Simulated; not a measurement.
The calculation used an electronic-structure code, DFT PBE, scalar-relativistic, plane waves, PAW. Settings: cutoff 420 eV, Γ-centred meshes spaced at most about 0.3 Å⁻¹ (2π included), Gaussian smearing. No spin polarisation.

These are static total energies at zero pressure.

Two relaxed structures of Cd2HgS3:

A. Space group I-4m2 (No. 119), tetragonal, a = 4.209 Å, c = 17.818 Å. Cd is surrounded by 4 S at 2.57 Å; around Hg lie 4 S at 2.59 Å; S on a site of symmetry -4m2 is surrounded by 4 Cd at 2.57 Å; around S on a site of symmetry 2mm lie 2 Cd at 2.57 Å and 2 Hg at 2.59 Å.

B. Space group P3m1 (No. 156), trigonal, a = 4.211 Å, c = 20.567 Å. Cd on its first site is surrounded by 4 S at 2.57–2.58 Å; Cd on its second site is surrounded by 4 S at 2.57 Å; Cd on its third site is surrounded by 4 S at 2.57 Å; Hg on its first site is surrounded by 4 S at 2.58–2.60 Å; S on its first site is surrounded by 4 Cd at 2.57–2.58 Å; 7 more sites not described.

Question: Which is lower in energy, and by how much?

Answer: They are level within the accuracy (under 1 meV/atom apart). A has Cd and Hg ordered on zinc blende sites, space group I-4m2 (No. 119), 26.3 Å³/atom and a gap of 0.47 eV on its mesh; B has Cd and Hg ordered on wurtzite sites, space group P3m1 (No. 156), 26.3 Å³/atom and a gap of 0.32 eV. Both come from invented guesses.

Spin–orbit coupling, which can matter for Hg, is left out. Kohn–Sham gaps at this level usually fall short of measured ones. The missing spin–orbit coupling can work the other way here. Cells relaxed within their symmetry can be saddle points.
